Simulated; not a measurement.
Input

```yaml
crystal:
  lattice:
    - [4.6549393048, 0.0, 0.0]
    - [-2.3274696524, 4.031295691, 0.0]
    - [0.0, 0.0, 7.6015158847]
  atoms:
    - { symbol: K, position: [0.3333333333, 0.6666666667, 0.25] }
    - { symbol: K, position: [0.6666666667, 0.3333333333, 0.75] }
hamiltonian:
  xc: blyp
  pseudopotentials:
    kind: paw
    paw:
      K: "pseudopotentials/K.paw"
basis:
  ecutwfc: 420
  fft_grid_basis: typed
kpoints:
  mp_grid: { grid: [8, 8, 4], shift: [0, 0, 0] }
magnetization:
  spin_polarized: false
scf:
  occupations: { method: fermi_dirac, width: 0.1 }
relax:
  max_steps: 60
  f_tol: 0.01
  cell: {}
output:
  write_density: true
  write_potential: true
  elf: true
  volumetric_format: npy
```

Terminal output

```
Engine: dft, aarch64-unknown-linux-gnu
Pseudopotentials: kind: paw
Pseudopotential: K, paw, valence charge 9, recommended cutoff 420 eV (normal) 
Functional definition: BLYP
  parameter beta = 0.0042
  parameter a = 0.04918
  parameter b = 0.132
  parameter c = 0.2533
  parameter d = 0.349
  exchange = b88_x(beta = beta)
  correlation = lyp_c(a = a, b = b, c = c, d = d)
Crystal: 2 atoms, lattice volume = 142.646 Å³
Basis set: ecut = 420 eV, 2779 PW (Γ), exchange–correlation on 64×64×108 points (8 copies of the dense FFT grid, shifted against one another)
Bands: 13, of which v1, the nominal top of the filled ones, is band 9 counted from 1 (8 counted from 0)
Symmetry: 24 space group operations
Space group: P63/mmc (ITA 194), of the structure as read, at distance tolerance 5.2e-5 Å
k-points: 30 of 256
Non-local potential: K, projectors of the file, l = 0: 3, l = 1: 2, l = 2: 2
PAW form: soft (Blöchl's): semilocal exchange-correlation on the pseudo side does not see the compensation charge
PAW frozen core: K, regenerated for the run's functional, and the local potential with it (the file was generated under x = pbe(κ = 0.804, μ = 0.2195149727645171), c = pbe(β = 0.06672455060314922))
PAW one-centre angular grid: K, 110 points (default); XC on 64 Gauss nodes
Initial density: superposition of atomic densities (neutral atoms: chi_scale 0, normalization atom), corrected by the library's trained network
Initial wavefunctions: pseudopotential atomic-orbital guess
Functional: x = b88, c = lyp
SCF iter   1: F=—  HF=-3086.970349 eV  |F-HF|=—  |Δ(HF+E_count)|=         —  Δρ=2.52e-3  dr2=3.64e-3  ethr=1.77e-3  ⟨swp⟩=6.4  Hψ=2676  notcnv=0
SCF iter   2: F=—  HF=-3086.970265 eV  |F-HF|=—  |Δ(HF+E_count)|=   8.36e-5  Δρ=1.37e-3  dr2=1.43e-3  ethr=2.02e-5  ⟨swp⟩=1.1  Hψ=634  notcnv=0
SCF iter   3: F=—  HF=-3086.971201 eV  |F-HF|=—  |Δ(HF+E_count)|=   9.35e-4  Δρ=2.38e-4  dr2=1.61e-4  ethr=7.94e-6  ⟨swp⟩=2.8  Hψ=701  notcnv=0
SCF iter   4: F=—  HF=-3086.971514 eV  |F-HF|=—  |Δ(HF+E_count)|=   3.13e-4  Δρ=1.35e-4  dr2=2.98e-5  ethr=8.95e-7  ⟨swp⟩=3.0  Hψ=703  notcnv=0
SCF iter   5: F=—  HF=-3086.971531 eV  |F-HF|=—  |Δ(HF+E_count)|=   1.68e-5  Δρ=4.00e-5  dr2=6.11e-6  ethr=1.66e-7  ⟨swp⟩=2.0  Hψ=628  notcnv=0
...
SCF iter   3: F=—  HF=-3086.978601 eV  |F-HF|=—  |Δ(HF+E_count)|=   5.58e-6  Δρ=2.39e-6  dr2=3.09e-9  ethr=9.27e-11  ⟨swp⟩=2.2  Hψ=642  notcnv=0
SCF iter   4: F=—  HF=-3086.978604 eV  |F-HF|=—  |Δ(HF+E_count)|=   2.81e-6  Δρ=5.17e-7  dr2=6.65e-10  ethr=1.72e-11  ⟨swp⟩=3.0  Hψ=661  notcnv=0
SCF iter   5: F=—  HF=-3086.978604 eV  |F-HF|=—  |Δ(HF+E_count)|=   1.18e-8  Δρ=2.65e-7  dr2=1.89e-10  ethr=3.69e-12  ⟨swp⟩=3.0  Hψ=653  notcnv=0
SCF iter   6: F=-3086.978604 eV  HF=-3086.978604 eV  |F-HF|=1.08e-10  |Δ(HF+E_count)|=   8.05e-9  Δρ=1.01e-7  dr2=1.72e-11  ethr=1.00e-12  ⟨swp⟩=4.8  Hψ=2065  notcnv=0
SCF 4 converged in 6 iterations: F = -3086.978604 eV  dr2 = 1.72e-11
relax step   4: F+E_penalty+E_count = -3086.97860387 eV  Δ(F+E_penalty+E_count) = -1.405e-5 eV  max|allowed force component| = 8.963e-18 eV/Å  Δτ_max = 0.0000 Å  P = +0.016 GPa  Ω = 151.856 Å³  stress off target by 2.12e-2 GPa  SCF on the basis re-selected at this cell (its energy is not comparable with the rows above)  (6 SCF iters)
basis re-selected at this cell: Δ(F+E_penalty+E_count) = -1.405e-5 eV, ΔP = +0.000 GPa vs the last step (what re-selecting the basis moved, of the pressure what is left beyond the Pulay correction that the steps carried, after the strain that the cell walked since its last selection, with what the two solves' SCF thresholds leave and, on support functions, any second-order correction that the steps lacked; it is no measure of the basis error at this ecutwfc). This SCF's stress stands 2.12e-2 GPa from its target on what of the cell is left free (relax.cell.stress_tol is 5.00e-2 GPa) and its largest allowed force component is 8.96e-18 eV/Å (relax.f_tol is 1.00e-2 eV/Å): within both
SCF converged after 6 iterations
Free energy (F): -3086.978604 eV
Harris-Foulkes:  -3086.978604 eV  (|F-HF|=1.08e-10)
Internal energy: -3086.927840 eV  (E = F + TS)
E sigma→0 (E₀):  -3086.953222 eV
Entropy (-TS):   -0.050764 eV (-25.382 meV/atom)
Fermi energy:    2.026356 eV
--- Per-component energies (eV) ---
  E_band       = -283.816855
  E_kinetic    = 503.992497
  E_local      = -1524.997029  (includes V_loc(G=0)·N_el)
  E_nonlocal   = 27.312557
  E_hartree    = 544.941128
  E_xc         = -264.313859
  E_vxc        = -321.327445  (∫ρ·V_xc dr)
  E_paw        = -1578.368655  (= ΣΔE_a)
  E_vpaw       = -58.679620  (= ΣTr[D̂ρ^β])
  E_aug_tail   = -0.000006  (compensation charges beyond the density's cutoff)
  E_ewald      = -795.531054
  E_core_change = 0.036582  (= ΣΔE_core)
  E_smearing   = -0.050764  (= −TS)
  E_closure    = -0.000000  (closes the sum)
  Σ components = -3086.978604   (vs F -3086.978604, Δ=0.00e0)
--- Forces (eV/Å), atoms counted from 1 ---
  atom   1  K      0.00000000     0.00000000     0.00000000
  atom   2  K      0.00000000    -0.00000000    -0.00000000
  max |Σ_I F_I| component: 1.73e-18 eV/Å
--- Stress (GPa, compression-positive) ---
        0.021160      -0.000000      -0.000000
        0.000000       0.021160      -0.000000
       -0.000000      -0.000000       0.006483
  P = ⅓ Tr σ = 0.0163 GPa (0.163 kbar)
--- Band table (eV; the first three rows and the last of 30) ---
  k-point 0: bands = ["-30.2507", "-30.2474", "-13.8131", "-13.7629", "-13.7629", "-13.7543", "-13.7543", "-13.7532", "-0.0677", "2.3032", "2.6994", "5.9004", "5.9004"]
  k-point 1: bands = ["-30.2502", "-30.2479", "-13.8044", "-13.7621", "-13.7617", "-13.7617", "-13.7556", "-13.7556", "0.1129", "1.4506", "3.6453", "5.6163", "5.8725"]
  k-point 2: bands = ["-30.2490", "-30.2490", "-13.7834", "-13.7834", "-13.7586", "-13.7586", "-13.7586", "-13.7586", "0.6371", "0.6371", "4.7272", "4.7272", "5.9255"]
  k-point 29: bands = ["-30.2467", "-30.2467", "-13.8036", "-13.8036", "-13.7861", "-13.7861", "-13.7651", "-13.7651", "3.0980", "3.0980", "3.1779", "3.1779", "4.0074"]
--- Relaxed structure (3 steps of the walk, 3 accepted, 1 SCFs on fresh bases) ---
  F+E_penalty+E_count = -3086.97860387 eV   max|allowed force component| = 8.963e-18 eV/Å   (the final SCF, on the basis selected at the relaxed cell)
  cell:  # Å, volume = 151.8555 Å³
    - [4.7597049448645645, 0.0, 7.721127556705423e-34]
    - [-2.3798524724322823, 4.122025396771123, -3.7367361374273973e-34]
    - [1.2141616066748982e-33, 2.3349261666824966e-35, 7.73998029107874]
  atoms:
    - { symbol: K, position: [0.33333333333333337, 0.6666666666666667, 0.25000000000000006] }
    - { symbol: K, position: [0.6666666666666667, 0.33333333333333337, 0.7500000000000001] }
```

The BLYP relaxation behind this (2 atoms in its input) took 7.7 s of wall time on 2 threads (processor not recorded). The program was a development build.
